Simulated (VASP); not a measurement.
# C₆H₁₀: magnetic shielding off the nuclei

C₆H₁₀, molecule in box, 16 atoms in the cell. LDA, GIPAW shieldings off the nuclei; PAW potentials C, H (LDA set).

Isolated molecule: yes.

## Input

INCAR:
```
SYSTEM = H5C3
GGA      = CA             ! functional
PREC     = Accurate       ! precision mode
ENCUT    = 500            ! plane-wave cutoff, eV
EDIFF    = 1E-7           ! SCF threshold, eV
LREAL    = .False.        ! projectors in reciprocal space
LASPH    = .True.         ! aspherical terms in the spheres
ALGO     = Normal         ! electronic algorithm
NELM     = 120            ! most SCF steps
LWAVE    = .False.        ! write WAVECAR
LCHARG   = .False.        ! write CHGCAR
LCHIMAG  = .True.       
LNMR_SYM_RED= .True.       
NLSPLINE = .True.       
ISMEAR   = 0              ! smearing method
SIGMA    = 0.01           ! smearing width, eV
NUCIND   = .True.        
```

KPOINTS:
```
k-points
0
Gamma
  1 1 1
```

POSCAR:
```
H5C3
1.0
   13.0000000000      0.0000000000      0.0000000000
    0.0000000000     13.0000000000      0.0000000000
    0.0000000000      0.0000000000     11.0000000000
C H
6 10
Direct
    0.4488518013      0.5939941910      0.5059420591
    0.5514770088      0.5936441337      0.4939746722
    0.6149392606      0.4968540881      0.4891919943
    0.5534600335      0.4018206997      0.5288118253
    0.4458064321      0.4022127475      0.4719771657
    0.3849008440      0.4975730635      0.5116452033
    0.4081404209      0.6674744033      0.5113521953
    0.5926063987      0.6668654936      0.4876617288
    0.6837855321      0.5060312670      0.5467520062
    0.6448414880      0.4860243283      0.3959328152
    0.5460146224      0.4018591409      0.6287146201
    0.5952516939      0.3311519586      0.5043973198
    0.4533456248      0.4024984744      0.3720780044
    0.4036256602      0.3317183465      0.4960607032
    0.3158855223      0.5068810532      0.4544086752
    0.3553046565      0.4871796108      0.6051220119
```

Commands:
```
cat potpaw_LDA.64/C/POTCAR potpaw_LDA.64/H/POTCAR > POTCAR
mpirun -np 4 vasp_std > vasp.out
```

## Result

Above the ring's centre:

| Height (Å) | Isotropic shielding (ppm) | Along the normal (ppm) |
|---|---|---|
| 0 | 0.09 | -23.14 |
| 0.5 | 0.60 | -15.20 |
| 1 | 0.92 | -3.52 |
| 1.5 | 0.51 | 2.11 |
| 2 | -0.02 | 3.70 |
| 2.5 | -0.30 | 3.64 |
| 3 | -0.40 | 3.04 |

NICS is minus the shielding, so NICS(1) is -0.9 ppm.

VASP 6.6.1 took 341 s on 4 cores (Intel Xeon Platinum 8488C (Sapphire Rapids)), a shared host.
